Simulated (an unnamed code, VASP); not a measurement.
**H6C2O in VASP and in the unnamed code**

```xyz
36
Lattice="7.2936 0.0000 0.0000 0.0000 7.2936 0.0000 0.0000 0.0000 7.2936" Properties=species:S:1:pos:R:3 pbc="T T T"
C     2.3721    6.1141    4.6288
C     3.0237    7.4753    4.4571
C     7.5177    2.8258    4.1210
C     6.2647    3.6247    3.8208
C     2.8971    4.2789    1.1517
C     1.8333    5.3494    1.0009
C     4.9120    0.9120    0.5613
C     6.4024    0.9424    0.8221
O     4.4341    7.3089    4.4084
O     5.1153    2.7731    4.0146
O     0.7955    4.8813    0.1246
O     7.0756    0.1904   -0.2209
H     4.8300    8.1966    4.2772
H     2.6512    7.9562    3.5290
H     2.7330    8.1389    5.2993
H     1.2774    6.1884    4.5560
H     2.7226    5.4393    3.8362
H     2.6083    5.6630    5.6011
H     4.3245    3.3134    3.8705
H     6.1928    4.5002    4.4914
H     6.2848    3.9902    2.7763
H     8.3956    3.4708    4.0093
H     7.5020    2.4425    5.1535
H     7.6209    1.9730    3.4317
H     0.2280    5.6710   -0.0441
H     1.4074    5.6143    1.9842
H     2.3061    6.2672    0.5864
H     3.7241    4.6427    1.7848
H     2.4725    3.3675    1.6069
H     3.3167    4.0097    0.1700
H     7.9653    0.5619   -0.3202
H     6.7797    1.9785    0.8208
H     6.6264    0.4914    1.8049
H     4.3816    1.3596    1.4121
H     4.6630    1.4595   -0.3551
H     4.5695   -0.1263    0.4435
```

Alike in both runs: functional PBE; dispersion D3(BJ); k mesh 1 × 1 × 1; occupations fermi-dirac, width 0.05 eV; no spin polarisation.

The unnamed code relaxed the structure, and its values are those at the end. VASP's run is a single point on that final structure, the one shown.

|  | VASP | unnamed code |
| --- | --- | --- |
| version | VASP 6.6.1 | unnamed code |
| potentials or method | VASP PAW PBE potentials, release 64 (C, O, H) | scalar-relativistic, plane waves, PAW |
| plane-wave cutoff (eV) | 520 | 420 |
| valence electrons in the cell | 80 | 80 |

The unnamed code gave:

```
gap on the k mesh at the Fermi level (eV) : 4.64
rms of the force components (eV/Å)        : 0.056
dispersion energy (meV/atom)              : -36.1
```

**Question.** Which values does VASP return?

**Answer.** gap on the k mesh at the Fermi level (eV): 4.62; rms of the force components (eV/Å): 0.051; dispersion energy (meV/atom): -36.1.

With one functional, cell and mesh, what is left measures potentials, basis and numerics. The unnamed code warned: «xc_potential_rough_in_thin_density».

PBE gaps usually lie below the measured ones, often by a third to a half.

Run times:

|  | VASP | unnamed code |
| --- | --- | --- |
| wall time | not given | 18 s |
| run on | 1 core | 1 thread |
| processor | Intel Xeon Platinum 8259CL (Skylake/Cascade Lake) | Intel Xeon Platinum 8488C (Sapphire Rapids) |
| launch command | `mpirun -np 1 vasp_gam > vasp.out` | `dft run input.yaml --threads 1 --pin off --max-ram 3072MiB --backend cpu --events-out ev --progress --plain --runs-dir out` |

Each run was timed once on a host shared with other jobs, which can slow it. The unnamed code's time covers its whole relaxation, of 10 steps. The unnamed code was a development build.
